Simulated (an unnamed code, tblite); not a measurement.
# BiTeBr with GFN2-xTB from a Python script

These are simulated results from tblite 0.8.0, not measurements. The cell was built from a prototype and was relaxed with r2SCAN in plane waves (unnamed code). It may be hypothetical. It is a single sheet, repeated along a and b, with vacuum along c. All runs are without spin polarisation.

In-plane lattice: a = 4.321 Å, b = 4.321 Å, γ = 120.0°; thickness between the outer nuclei 3.55 Å. Bi is surrounded by 3 Te at 3.04 Å and 3 Br at 3.08 Å; Te is surrounded by 3 Bi at 3.04 Å; Br is surrounded by 3 Bi at 3.08 Å.

tblite solves periodic systems at the zone centre alone, so the script builds a cluster of 3×3×1 conventional cells (27 atoms), which folds in a coarse mesh of k points.

The script, run.py:

```python
import json
from ase import Atoms
from ase.build import make_supercell
from ase.units import Bohr, GPa, Hartree
from tblite.interface import Calculator

atoms = Atoms(['Bi', 'Te', 'Br'],
              cell=[[4.320666, 0.0, 0.0], [-2.160333, 3.741807, -0.0], [0.0, -0.0, 30.527328]],
              scaled_positions=[[0.0, -0.0, 0.295652], [0.333333, 0.666667, 0.352478], [0.666667, 0.333333, 0.236324]],
              pbc=True)
cluster = make_supercell(atoms, [[3, 0, 0], [0, 3, 0], [0, 0, 1]])
calc = Calculator('GFN2-xTB', cluster.numbers, cluster.positions / Bohr, lattice=cluster.cell[:] / Bohr, periodic=cluster.pbc)
calc.set('temperature', 0.02 / Hartree)
calc.set('max-iter', 150)
res = calc.singlepoint()
levels = res.get('orbital-energies') * Hartree
nv = round(res.get('orbital-occupations').sum() / 2)
cells = len(cluster) // len(atoms)
out = {'energy_per_cell': res.get('energy') * Hartree / cells, 'homo': levels[nv - 1], 'lumo': levels[nv],
       'stress': (-res.get('virial') * Hartree / cluster.get_volume() / GPa).tolist(), 'charges': res.get('charges')[:len(atoms)].tolist(), 'electrons': 2 * nv / cells}
json.dump(out, open('results.json', 'w'))
for key, value in out.items():
    print(key, value)
```

Command: `python run.py`.

The log:

```
------------------------------------------------------------
  cycle        total energy    energy error   density error
------------------------------------------------------------
      1     -84.92577567082  -8.4948960E+01   3.7833172E-01
      2     -57.30993030567   2.7615845E+01   6.5278999E-01
      3     -79.03171220004  -2.1721782E+01   3.4519902E-01
      4     -87.07598197029  -8.0442698E+00   1.3419972E-01
      5     -87.08686762731  -1.0885657E-02   6.4821010E-02
      6     -87.20940222188  -1.2253459E-01   3.8829917E-02
      7     -87.23120072703  -2.1798505E-02   2.4543766E-02
      8     -87.24319631512  -1.1995588E-02   7.7354878E-03
      9     -87.24398266838  -7.8635326E-04   2.2376937E-03
     10     -87.24403082410  -4.8155715E-05   1.2215584E-03
     11     -87.24404773019  -1.6906095E-05   7.7093981E-04
     12     -87.24405913762  -1.1407428E-05   1.7720316E-04
     13     -87.24405928718  -1.4956146E-07   6.3675770E-05
     14     -87.24405897390   3.1328280E-07   1.1554528E-04
     15     -87.24405898856  -1.4659449E-08   1.0495497E-04
     16     -87.24405926420  -2.7564354E-07   3.7390500E-05
     17     -87.24405929296  -2.8759118E-08   2.2586091E-05
     18     -87.24405930591  -1.2950693E-08   1.1643248E-05
------------------------------------------------------------

energy_per_cell -263.7813084562165
homo -10.653190732991973
lumo -8.353946815780375
stress [[-0.2410431026197769, -4.831127758895336e-06, 9.464741061632523e-06], [-4.831127758914812e-06, -0.241049718181644, -5.607705619484118e-06], [9.464741061596571e-06, -5.6077056194196e-06, -0.5485427726461077]]
charges [0.612927597705966, -0.12483430223971426, -0.48809540598090306]
electrons 18.0
```

The cycle table is in hartree for the whole cluster, and the lines after it are in eV (the energy for one cell). The printed stress is in GPa and positive in compression, and the pressure is its mean diagonal, here averaged over the vacuum too.

GFN2-xTB gives a gap of 2.30 eV. On the same cell, plane-wave PBE (unnamed code, 12×12×1 k points and the special points) gives a gap of 1.62 eV and r2SCAN a gap of 1.93 eV; on shared hosts these took about 35 and 79 core-seconds on the 3-atom cell. Spin-orbit coupling, left out in all these runs, can cut or reorder the gap by tenths of an eV, up to about 1 eV with Pb or Bi. xTB was fitted to molecules, so gaps, charges and pressures of solids can be far off, and the gap also depends on the size of the cluster.

xTB was fitted mostly to molecules, and a small cluster samples few k points, so gaps, pressures and kinks along a curve can be far from a solid's.

Spin-orbit coupling is left out; in compounds of Pb, Bi, Tl or Hg it can lower a gap by up to about 1 eV, split its edges or invert the bands.
